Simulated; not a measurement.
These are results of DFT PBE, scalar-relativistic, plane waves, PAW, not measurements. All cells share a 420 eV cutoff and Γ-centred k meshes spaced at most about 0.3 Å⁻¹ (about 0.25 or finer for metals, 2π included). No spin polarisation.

Temperature and zero-point effects are left out.

Compare these two cells of Ti3C, each relaxed at this level.

1.

Space group C2/m (No. 12). a = 5.327 Å, b = 9.073 Å, c = 5.200 Å, α = 90.00°, β = 111.49°, γ = 90.00°
| atom | site | symmetry | x | y | z |
| --- | --- | --- | --- | --- | --- |
| Ti | 4i | m | 0.2417 | 0.0000 | 0.2539 |
| Ti | 8j | 1 | 0.7562 | 0.1709 | 0.2401 |
| C | 4g | 2 | 0.5000 | 0.6662 | 0.0000 |

2.

Space group R-3m:H (No. 166). a = 3.018 Å, b = 3.018 Å, c = 21.817 Å, α = 90.00°, β = 90.00°, γ = 120.00°
```
atom  site  symmetry       x       y       z
  Ti    6c        3m  0.3333  0.6667  0.9450
  Ti    3b       -3m  0.6667  0.3333  0.8333
   C    3a       -3m  0.0000  0.0000  0.0000
```

Question: Which form is favoured at zero pressure, and by what margin per atom?

Answer: They are level within the accuracy (4 meV/atom apart, with cell 2 the lower in these runs). Cell 1 has space group C2/m (No. 12), 14.6 Å³/atom and no gap on its mesh; cell 2 has space group R-3m (No. 166), 14.3 Å³/atom and no gap. Counting Ti atoms around C (those within 1.25 times the shortest such distance or 1.15 times the sum of covalent radii), cell 1 and cell 2 both have C 6. Both come from invented guesses. The lowest form computed isn't among them: it has space group P-3m1 (No. 164), 14.4 Å³/atom and lies 24 meV/atom below the best shown.

For metals, differences of a few meV/atom aren't resolved. Cells relaxed within their symmetry can be saddle points. Some structure types and database cells were kept out of the candidates from the start, so a known form may be missing.
